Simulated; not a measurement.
**Energy ranking of Mg4TiN structures**

All numbers below come from DFT PBE, scalar-relativistic, plane waves, PAW. Settings: cutoff 420 eV, Γ-centred meshes spaced at most about 0.3 Å⁻¹, and about 0.25 Å⁻¹ or finer for metals (2π included), Gaussian smearing. Spin is collinear in cells that carry moments; the others ran without spin or lost their moments.

The zero of energy is the elements' standard structures at the same level (N₂ as a molecule); no fitted shifts are applied.

All energies are static (0 K, no zero-point motion). Larger cells and other orderings weren't all tried, so the list isn't exhaustive. Another magnetic order may lie lower.

Invented guesses were relaxed alike, and ends that match in structure, energy and magnetic state were merged. ΔE counts from the first row. Coordination counts Mg or Ti atoms around N (for each partner element, those within 1.25 times its shortest distance or 1.15 times the sum of covalent radii, where it is the nearest in units of that sum or under 1.3). The ends were matched against large subsets of the Crystallography Open Database and the Materials Project, so a missing match doesn't prove that a structure is unreported.

| # | reached from | type and space group | atoms | Å³/atom | coordination | ΔE (meV/atom) | gap on mesh (eV) | moments | in databases |
| --- | --- | --- | --- | --- | --- | --- | --- | --- | --- |
| 1 | MnFeSi4 type (P4/mmm) | P4/mmm (No. 123) | 6 | 18.1 | N 8 | 0 | 0.00 | parallel, 0.8 μB | no match |
| 2 | random cell | F-43m (No. 216) | 6 | 27.5 | N 4 | 273 | 0.00 | parallel, 2.2 μB | no match |
| 3 | ZrTiB4 type (P6/mmm) | P6/mmm (No. 191) | 6 | 17.9 | N 2 | 547 | 0.00 | none | no match |

The lowest: Space group P4/mmm (No. 123), tetragonal, a = 2.860 Å, c = 13.243 Å. Around Mg on its first site lie 4 N at 2.36 Å, 1 Mg at 2.41 Å, 4 Mg at 2.86 Å and 1 Mg at 3.11 Å; Mg on its second site has 4 Mg at 2.86 Å, 4 Ti at 3.07 Å and 1 Mg at 3.11 Å; around Ti lie 4 Ti at 2.86 Å and 8 Mg at 3.07 Å; N has 8 Mg at 2.36 Å and 4 N at 2.86 Å. Its energy over the elements is +0.18 eV/atom. It can't be a ground state, since the elements alone are lower. An observed structure of this formula, if there is one, may be missing.

```
Mg Ti N
1.0
     2.85976    0.00000    0.00000
     0.00000    2.85976    0.00000
     0.00000    0.00000   13.24285
Mg Ti N
4 1 1
Cartesian
  1.4299 1.4299 5.4143
  1.4299 1.4299 10.9359
  1.4299 1.4299 2.3070
  1.4299 1.4299 7.8285
  0.0000 0.0000 0.0000
  0.0000 0.0000 6.6214
```

The second: Space group F-43m (No. 216), cubic, a = 8.705 Å. Mg has 1 N at 1.95 Å, 3 Mg at 2.98 Å, 3 Mg at 3.18 Å and 3 Ti at 3.60 Å; around Ti lie 12 Mg at 3.60 Å; N is surrounded by 4 Mg at 1.95 Å. Counting Mg or Ti atoms around N, the first has N 8 and the second has N 4. Cells relaxed within their symmetry can be saddle points.

```
Mg Ti N
1.0
     0.00000    4.35263    4.35263
     4.35263    0.00000    4.35263
     4.35263    4.35263    0.00000
Mg Ti N
4 1 1
Direct
  0.86260 0.37913 0.37913
  0.37913 0.86260 0.37913
  0.37913 0.37913 0.86260
  0.37913 0.37913 0.37913
  0.75000 0.75000 0.75000
  0.25000 0.25000 0.25000
```

Some types were kept out of the candidates beforehand, so the set may lack a known form.
